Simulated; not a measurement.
## WO2: reading a single point

```xyz
6
Lattice="4.6508 0.0000 0.0000 0.0000 4.6508 0.0000 0.0000 0.0000 3.0572" Properties=species:S:1:pos:R:3 pbc="T T T"
W     0.0000    0.0000    0.0000
W     2.3254    2.3254    1.5286
O     1.4139    1.4139    0.0000
O     3.2370    3.2370    0.0000
O     3.7393    0.9116    1.5286
O     0.9116    3.7393    1.5286
```

Single point with PBE, with U_eff = 3.47 eV on W d (all-electron-ortho-atomic projectors), spin-orbit coupling. Cutoff 420 eV, PAW datasets, 4×4×6 Γ-centred k mesh, fermi-dirac filling (width 0.0208 eV).

The state carries no moments; the state need not be the lowest.

Question: Where is the largest force?

Answer: The largest is on O3 (and as large on other atoms): 1.09 eV/Å, components (-0.77, -0.77, 0.00). It makes 0° with the line to a nearest neighbour, W1 at 2.00 Å, pointing towards it.

Question: How is the charge shared?

Answer: Bader charges in e: W +2.45, O -1.23. In the mean W gives up most and O takes most.

Question: Is there a gap, and of what kind?

Answer: The gap is 0.27 eV, indirect (the least direct gap found is 0.64 eV).

Question: Is the cell too large or too small?

Answer: The pressure is 22.2 GPa (compression positive), so with the atoms held at these fractions the cell would first expand; the forces are large, so a full relaxation may end otherwise. The principal stresses 19.1, 19.1, 28.3 GPa differ, so its shape would change too.

Origin: a known structure type with other elements, at an estimated volume, so it need not be a known compound. Caveats: started without moments under time reversal, so no moment could form; atoms or cell far from equilibrium.

Time and hardware: the run behind this (6 atoms in its input) took 1.7 min on 2 threads (processor not recorded). The program was a development build.
